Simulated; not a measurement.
**What relativity does to AgPt**

```yaml
crystal:
  lattice:
    - [1.40736, 0.81254, 4.78469]
    - [-1.40736, 0.81254, 4.78469]
    - [0.00000, -1.62508, 4.78469]
  atoms:
    - { symbol: Ag, position: [0.00000, 0.00000, 0.00000] }
    - { symbol: Pt, position: [0.50000, 0.50000, 0.50000] }
```

The cell comes from a relaxation on PAW files under the same functional, begun from a database entry that needn't be the ground state.

All-electron LAPW under PBE, with a Γ-centred 17×17×17 k mesh, Fermi–Dirac smearing of 0.05 eV, no spin polarisation. The basis error target is 0.5 meV/atom. The same cell is solved at each level of relativity (Schrödinger's equation, the scalar-relativistic one), and each level may then relax the cell.

The elements are taken as Ag fcc, Pt fcc, each relaxed on PAW files under the same functional and computed by the same method as the compound; zero-point and thermal terms are left out. Formation energies keep the scalar-relativistic cells of compound and elements, so at the other levels neither side is at rest.

Spin–orbit coupling wasn't run.

```tsv
level	P at the cell (GPa)	gap (eV)	ΔE(formation) at the fixed cells (eV/atom)	relaxed V (Å³/atom)
scalar-relativistic	-0.05	0.00	-0.051	16.41
non-relativistic	18.32	0.00	?	18.59
```

Question: Fill in "ΔE(formation) at the fixed cells (eV/atom)" for the row "non-relativistic".

Answer: -0.151.

Question: Does scalar relativity shrink or swell this crystal?

Answer: It shrinks it by 11.7 % in volume against the non-relativistic cell.

Question: How do the Löwdin populations move when relativity is switched off?

Answer: Ag 5s 0.86 → 0.83, Ag 4d 9.84 → 9.88, Pt 6s 1.03 → 0.83, Pt 5d 9.06 → 9.34 electrons an atom. The projections hold only the shells that the free atoms fill, so charge of other character is partly counted to these shells and partly left out.

Cost: 4 timed runs behind this (inputs of 2 atoms) needed 2.2 to 7.7 min of wall time each, on 2 threads of Arm Neoverse V2. Launch command: `dft run input.yaml --threads 2 --pin off --max-ram 5120MiB --backend cpu --events-out ev --progress --plain --runs-dir out`. The hosts were shared with other jobs. The program was a development build.
